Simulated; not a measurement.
Property card for AlGa₂Sb₃

Method: DFT PBE, scalar-relativistic, plane waves, PAW.

Plane waves to 420 eV, a k mesh through Γ of 12×12×4 on the computed 6-atom cell and Gaussian smearing (0.01 eV); no spin polarisation.

The structure is relaxed at this level of theory with its symmetry kept, and needn't be the ground state of this composition.

```yaml
crystal:
  lattice:
    - [4.39740, 0.00000, 0.00000]
    - [-2.19870, 3.80826, 0.00000]
    - [0.00000, 0.00000, 10.76708]
  atoms:
    - { symbol: Al, position: [0.33333, 0.66667, 0.41633] }
    - { symbol: Ga, position: [0.00000, 0.00000, 0.75043] }
    - { symbol: Ga, position: [0.66667, 0.33333, 0.08298] }
    - { symbol: Sb, position: [0.00000, 0.00000, 0.99999] }
    - { symbol: Sb, position: [0.33333, 0.66667, 0.66695] }
    - { symbol: Sb, position: [0.66667, 0.33333, 0.33333] }
```

```json
{
  "Space group": "P3m1 (No. 156)",
  "Volume per atom": "30.05 Å³",
  "Formation energy from the elements' standard states (uncorrected)": "-0.167 eV/atom",
  "Kohn–Sham band gap": "0.06 eV",
  "Orbital (Löwdin) character of the top 1 eV of the valence band": "Sb 5p 70 %, Ga 4p 20 %, Al 3p 7 %",
  "Orbital (Löwdin) character of the lowest 1 eV of the conduction band": "Sb 5p 29 %, Ga 4s 27 %, Sb 5s 17 %, Ga 4p 15 %",
  "Bader charge by site (e)": "Al (1 in the cell) 1.63, Ga (1 in the cell) 0.33, Ga (1 in the cell) 0.33, Sb (1 in the cell) -0.32, Sb (1 in the cell) -0.65, Sb (1 in the cell) -1.31"
}
```

Spin-orbit coupling is left out, which matters for the bands of heavy elements.

The cell was found from a structure generator's guess, not taken from experiment. Kohn–Sham gaps at this level usually fall short of measured ones. Löwdin shares on free-atom orbitals overweight diffuse shells in the empty bands.

Wall times with 6 atoms in the input, where recorded: PBE cell relaxation, 4 min; PBE single point, 4.9 min. They ran on one thread of Intel Xeon at 2.7 GHz. Launch command: `dft run input.yaml --threads 1 --pin off --max-ram 2560MiB --backend cpu --events-out ev --progress --plain --runs-dir out`. This isn't a like-for-like benchmark. The hosts were shared, so the times are rough. The program was a development build.
